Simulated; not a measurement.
The calculation used DFT PBE, scalar-relativistic, plane waves, PAW, and for the lanthanide a 4f-in-core norm-conserving potential. All cells share a 690 eV cutoff and Γ-centred k meshes spaced at most about 0.3 Å⁻¹ (about 0.25 or finer for metals, 2π included). No spin polarisation.

These are static total energies at zero pressure.

**Question.** Order these relaxed structures of Ho₃F₂ by energy, lowest first, with the energy over the lowest of them.
1.

```xyz
5
Lattice="3.7957 0.0000 0.0000 -1.8978 3.2871 0.0000 0.0000 0.0000 9.0583" Properties=species:S:1:pos:R:3 pbc="T T T"
Ho    0.0000    0.0000    0.0000
Ho    0.0000    2.1914    5.9610
Ho    1.8978    1.0957    3.0973
F     0.0000    2.1914    8.4180
F     1.8978    1.0957    0.6403
```

2.

```xyz
5
Lattice="3.3431 0.0000 0.0000 0.0000 3.3431 0.0000 0.0000 0.0000 9.5894" Properties=species:S:1:pos:R:3 pbc="T T T"
Ho    0.0000    1.6716    3.4148
Ho    1.6716    0.0000    6.1745
Ho    1.6716    1.6716    0.0000
F     1.6716    0.0000    2.7605
F     0.0000    1.6716    6.8288
```

**Answer.** 1 (0 meV/atom), 2 (445 meV/atom). Forms: cell 1 P-3m1; cell 2 P-4m2. Counting F atoms around Ho (those within 1.25 times the shortest such distance or 1.15 times the sum of covalent radii, 1.27 where that leaves under three; the shortest distance is added where it exceeds 1.18 times the sum of covalent radii; a slash parts the counts of unlike sites): cell 1 has Ho 1/6; cell 2 has Ho 4/4 from 3.2 Å. Both come from invented guesses.

In P-3m1, P-4m2 an odd number of valence electrons (the lanthanide is held trivalent, its 4f shell in the core) allows no gap without spin; another valence of the lanthanide, a larger cell or a magnetic state could open one. Cells relaxed within their symmetry can be saddle points. Some structure types and database cells were kept out of the candidates from the start, so a known form may be missing.

The lanthanide is trivalent by construction, without f bands, f moments or other valences.
